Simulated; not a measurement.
Level of theory: DFT, r²SCAN, scalar-relativistic, no spin polarisation; plane waves to 500 eV with PAW datasets, 10×10×10 k-mesh, Gaussian smearing of 0.05 eV. The datasets are the program's generated set soft_2.

A crystal of composition XP, relaxed at this level of theory, gives this pattern between 10° and 80°.

Cu Kα1 powder pattern (kinematic, no thermal factors).
| 2θ (°) | relative intensity |
| --- | --- |
| 24.91 | 13 |
| 26.29 | 63 |
| 36.53 | 100 |
| 46.40 | 31 |
| 51.10 | 8 |
| 53.37 | 10 |
| 54.11 | 9 |
| 58.37 | 14 |
| 60.45 | 22 |
| 71.48 | 17 |
| 73.99 | 7 |
| 77.63 | 6 |
| 79.46 | 20 |

Problem. Which lattice and cell does the pattern come from?

Solution. Hexagonal, space group P-6m2 (No. 187), a = 3.911 Å, b = 3.911 Å, c = 3.572 Å, α = 90.00°, β = 90.00°, γ = 120.00°. The line positions fix the lattice at most, not the space group, and lines under 1 % of the strongest aren't listed; this is the group of the computed cell.

A compound XP has these computed properties.

```yaml
Band_gap: zero (semimetal)
Density_of_states_at_the_Fermi_level: about 0.004 states/(eV·atom) (so small a value isn't resolved on this mesh)
Bader_charges: X 1.82; P -1.82 e
Formation_energy_from_the_elements_0_K_uncorrected: -1.53 eV/atom
Bulk_modulus_Birch–Murnaghan: 83 GPa
Pressure_derivative_B0′: 4.1
```

Sites: X on 1a, P on 1f.

Problem. Which element is X?
A. Nb
B. Zr
C. Y
D. Sr

Solution. C. X is Y, so the compound is YP.

The start was a prototype's sites filled with these elements. The Crystallography Open Database lists the compound in space group Fm-3m (rock salt), so this is a trial structure.

Wall times with 2 atoms in the input, where recorded: r2SCAN fixed-volume relaxation (5 runs), 26 to 32 s each; r2SCAN single point, 31 s. They ran on 2 threads of Arm Neoverse V2. Launch command: `dft run input.yaml --threads 2 --pin off --max-ram 2662MiB --backend cpu --events-out ev --progress --plain --runs-dir out`. The times give a sense of scale, and aren't a controlled comparison. The hosts were shared, so the times are rough. The program was a development build.
